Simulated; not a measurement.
Two free-standing sheets computed with a PAW code: BeTe (honeycomb monolayer, relaxed with r2SCAN, a = 4.023 Å); ZrSe2 (1T monolayer, relaxed with r2SCAN, a = 3.811 Å). These are one-electron levels of isolated sheets against the vacuum level; interface dipoles and quasiparticle corrections are left out. The cells were built from prototypes, so some may not be known phases; no magnetic order is allowed.

```csv
level,BeTe valence top (eV),BeTe conduction bottom (eV),ZrSe2 valence top (eV),ZrSe2 conduction bottom (eV)
PBE,-5.74,-2.69,-5.67,-5.08
r2SCAN,-5.99,-2.40,-6.02,-5.11
HSE06,-6.28,-2.35,-6.22,-4.97
HSE06+SOC,-6.26,-2.35,-6.05,-4.96
PBE0,-6.64,-2.00,-6.54,-4.64
```

(1) Work out the band offsets of the pair with HSE06+SOC.

(2) Which type of alignment is that, and where do carriers collect?

(3) What is the lattice mismatch?

(4) Do the edges of BeTe straddle the water redox levels at pH 0, −4.44 and −5.67 eV?

Results:

(1) Valence offset: -6.05 − (-6.26) = 0.21 eV, with ZrSe2 on top. Conduction offset: |-2.35 − (-4.96)| = 2.61 eV, with ZrSe2 lower.

(2) Type I: both edges of ZrSe2 lie inside the gap of BeTe, so electrons and holes collect in ZrSe2. The levels disagree: PBE type I, r2SCAN type II, HSE06 type I, HSE06+SOC type I, PBE0 type I.

(3) (3.811 − 4.023)/4.023 = -5.3 %, so a stack forms a moiré pattern or strains both layers.

(4) The conduction bottom, -2.35 eV, lies 2.09 eV above H⁺/H₂, and the valence top, -6.26 eV, 0.59 eV below O₂/H₂O: yes, before overpotentials and solvation.

Only the levels marked +SOC include spin-orbit coupling.

The meshes of the hybrids are coarse, so their gaps aren't converged to the digits shown.

Time and hardware: 14 timed runs behind this (inputs of 2 to 3 atoms) took 5.9 s to 1.7 min of wall time each (median 38 s), on 2 threads of AMD EPYC 7R13 (Zen 3), plus one NVIDIA H100 GPU for 10 of the runs. For example: PBE band structure (2 runs), 5.9 to 6 s each on 2 threads; PBE0 single point (2 runs), 41 to 55 s each on one NVIDIA H100 GPU, with 2 threads. Each time covers all that its run computed. The hosts were shared, so the times are rough. The program was a development build.
